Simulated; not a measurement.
# BaThO3 (perovskite): zero-pressure volume and bulk modulus with PBE + D3(BJ)

An exercise on one series of results from a longer session: the logs are not shown, and one member is left open.

Method: DFT PBE + D3(BJ), scalar-relativistic, plane waves, PAW.

**The structure to begin with**

Symmetry: Pm-3m, No. 221, cubic system. The conventional cell has a = 4.480 Å, b = 4.480 Å, c = 4.480 Å, α = 90.00°, β = 90.00°, γ = 90.00°. Ba (site symmetry m-3m) is surrounded by 12 O at 3.17 Å. Th (site symmetry m-3m) has 6 O at 2.24 Å as nearest neighbours. Around O (site symmetry 4/mmm) lie 2 Th at 2.24 Å and 4 Ba at 3.17 Å.

Structure file:

```
Ba Th O
1.0
     4.48000    0.00000    0.00000
     0.00000    4.48000    0.00000
     0.00000    0.00000    4.48000
Ba Th O
1 1 3
Direct
  0.00000 0.00000 0.00000
  0.50000 0.50000 0.50000
  0.00000 0.50000 0.50000
  0.50000 0.50000 0.00000
  0.50000 0.00000 0.50000
```

At PBE, an earlier run found 9.69 GPa for this cell of 17.983 Å³/atom (6×6×6 mesh), mesh gap 3.00 eV. The cell is compressed at this level.

Set-up of the first run:

input.yaml

```yaml
crystal:
  lattice:
    - [4.4800017937, 0.0, 0.0]
    - [0.0, 4.4800017937, 0.0]
    - [0.0, 0.0, 4.4800017937]
  atoms:
    - { symbol: Ba, position: [0.0, 0.0, 0.0] }
    - { symbol: Th, position: [0.5, 0.5, 0.5] }
    - { symbol: O, position: [0.0, 0.5, 0.5] }
    - { symbol: O, position: [0.5, 0.5, 0.0] }
    - { symbol: O, position: [0.5, 0.0, 0.5] }
basis:
  ecutwfc: 420
  ecutrho_ratio: 4
kpoints:
  mp_grid: { grid: [6, 6, 6] }
hamiltonian:
  xc: pbe
  dispersion: d3bj
scf:
  occupations: { method: gaussian, width: 0.05 }
output:
  forces: true
  stress: true
  eigenvalues: true
```

On the command line:

```console
> dft run input.yaml --threads 8 --pin off --max-ram 12288MiB --backend cpu --events-out ev --progress --plain --runs-dir out
```

Steps of the session up to this table: At the given cell; Stepping to 18.896 Å³/atom; Stepping to 19.076 Å³/atom; Volume × 0.98 of the new zero; Volume × 1.02 of the new zero; Volume × 0.96 of the new zero; Volume × 1.04 of the new zero.

One table of the session follows, with a row left open; its other results are not shown here.

It belongs to the step «Energy and pressure against volume». 

| volume (Å³/atom) | energy (meV/atom) | pressure (GPa) |
| --- | --- | --- |
| 18.313 | 11.62 | 5.07 |
| 18.694 | 2.72 | 2.40 |
| 19.076 | 0.00 | -0.02 |
| 19.457 | ? | ? |
| 19.839 | 10.26 | -4.17 |

**Question.** Estimate the row for volume (Å³/atom) = 19.457.

Worked estimate for «energy (meV/atom)». A straight line through the neighbours (19.076, 0.00) and (19.839, 10.26) gives 0.00 + (10.26 − 0.00) × (19.457 − 19.076) / (19.839 − 19.076) = 5.12; a parabola fitted to 3 rows on both sides gives 2.51.

The run gave: energy (meV/atom): 2.68; pressure (GPa): -2.20. In «energy (meV/atom)» the line misses by +2.44 and the parabola by -0.17.

Timing: 8 of the runs behind this (inputs of 5 atoms) needed 0.68 to 0.73 s of wall time each (median 0.69 s), on 8 threads of Arm Neoverse V1. For example: PBE single point, 0.68 s. The hosts were shared, so the times are rough. The program was a development build.
